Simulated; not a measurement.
## AlB2-type PaSi₂

The computed numbers are results of PBEsol, scalar-relativistic (collinear spin) in a plane-wave PAW code at 420 eV, 10×10×8 k-mesh, Gaussian smearing of 0.05 eV. The datasets are the program's generated set soft_2.

```xyz
3
Lattice="4.0151 0.0000 0.0000 -2.0075 3.4771 0.0000 0.0000 0.0000 3.8904" Properties=species:S:1:pos:R:3 pbc="T T T"
Pa    0.0000    0.0000    0.0000
Si    0.0000    2.3181    1.9452
Si    2.0075    1.1590    1.9452
```

This is a trial structure made by placing the elements on a prototype's sites, so it needn't be the stable form.

Magnetic state: non-magnetic, site spin moments none.

The cell is relaxed to zero pressure at this level.

The cell has space group P6/mmm (read at 0.01 Å). In it the stress is -0.01, -0.01, 0.02, 0.00, 0.00, 0.00 GPa and the largest force component 0.000 eV/Å. Each change below starts from this cell, without further relaxation. Stress is in GPa, positive in compression, in the order xx, yy, zz, yz, xz, xy; energies are counted from the cell above and are free energies with the smearing's entropy, which match forces and stress in a metal.

Q: What happens when atom 2 (Si) is moved by 0.20 Å along y?

A: The energy changes by 290.4 meV per cell, and the force on it along the shift is -3.168 eV/Å (−F/u = 15.84 eV/Å²). Stress: -2.72, 9.66, 0.27, 0.00, 0.00, 0.00.
| atom | Fx (eV/Å) | Fy | Fz |
| --- | --- | --- | --- |
| Pa1 | 0.000 | 0.537 | 0.000 |
| Si2 | 0.000 | -3.168 | 0.000 |
| Si3 | 0.000 | 2.631 | 0.000 |
In a harmonic crystal the energy would rise by −½F·u = ½ × 15.84 × 0.20² eV = 316.8 meV, close to the run's value; the rest is anharmonic or numerical.

Q: What stress follows from an engineering strain of 3 % in zz, atoms carried along?

A: -2.44, -2.44, -6.69, 0.00, 0.00, 0.00 GPa; the energy changes by 34.6 meV per cell.
The change of the stress over the strain gives a clamped-atom stiffness of about 224 GPa for this component, a secant value that lies under the elastic constant in tension and over it in compression, by several per cent for each per cent of strain.
In a harmonic crystal the energy would rise by V(½Cε² − σ₀ε), with σ₀ the stress of the unstrained cell, = 33.9 meV, which matches.

These numbers lack spin–orbit coupling. The run wasn't fully tested for a lower electronic state. The starting moments died out; a magnetic state reached from other starts isn't excluded.

Cost: 3 timed runs behind this (inputs of 3 atoms) needed 4.7 to 14 s of wall time each, on 4 threads (processor not recorded). Launch command: `dft run input.yaml --threads 4 --pin off --max-ram 4096MiB --backend cpu --events-out ev --progress --plain --runs-dir out`. The program was a development build.
